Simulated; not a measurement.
**Pd, simple cubic: geometry optimisation**

All numbers below come from DFT, revPBE, plane waves (420 eV) with PAW, scalar-relativistic. (PAW data from PBE, frozen cores regenerated.)

k-point mesh 11×11×11, Fermi-Dirac smearing 0.05 eV, starting moments 0.50, -0.50 μB. Cell and atoms relax.

Starting structure:

```yaml
crystal:
  lattice:
    - [0.0, 2.5140960172, 2.5140960172]
    - [2.5140960172, 0.0, 2.5140960172]
    - [2.5140960172, 2.5140960172, 0.0]
  atoms:
    - { symbol: Pd, position: [0.0, 0.0, 0.0], spin: 0.5 }
    - { symbol: Pd, position: [0.5, 0.5, 0.5], spin: -0.5 }
hamiltonian:
  xc: revpbe
  pseudopotentials:
    kind: paw
    paw:
      Pd: "pseudopotentials/Pd.paw"
basis:
  ecutwfc: 420
  fft_grid_basis: typed
kpoints:
  mp_grid: { grid: [11, 11, 11], shift: [0, 0, 0] }
magnetization:
  spin_polarized: true
scf:
  occupations: { method: fermi_dirac, width: 0.05 }
relax:
  max_steps: 60
  f_tol: 0.01
  cell: {}
```

What cell does the relaxation end in?

Pm-3m with a = 2.634 Å; 18.27 Å³ per atom against 15.89 at the start (15.0 %).

How much energy does the relaxation gain?

142.1 meV per atom.

Which magnetic state does it end in?

non-magnetic.

Timing: the revPBE relaxation behind this (2 atoms in its input) took 3.7 s of wall time on 2 threads of Intel Xeon 6975P-C (Granite Rapids). Command: `dft run input.yaml --threads 2 --pin off --max-ram 5120MiB --backend cpu --events-out ev --progress --plain --runs-dir out`. The host was shared, and the program was a development build.
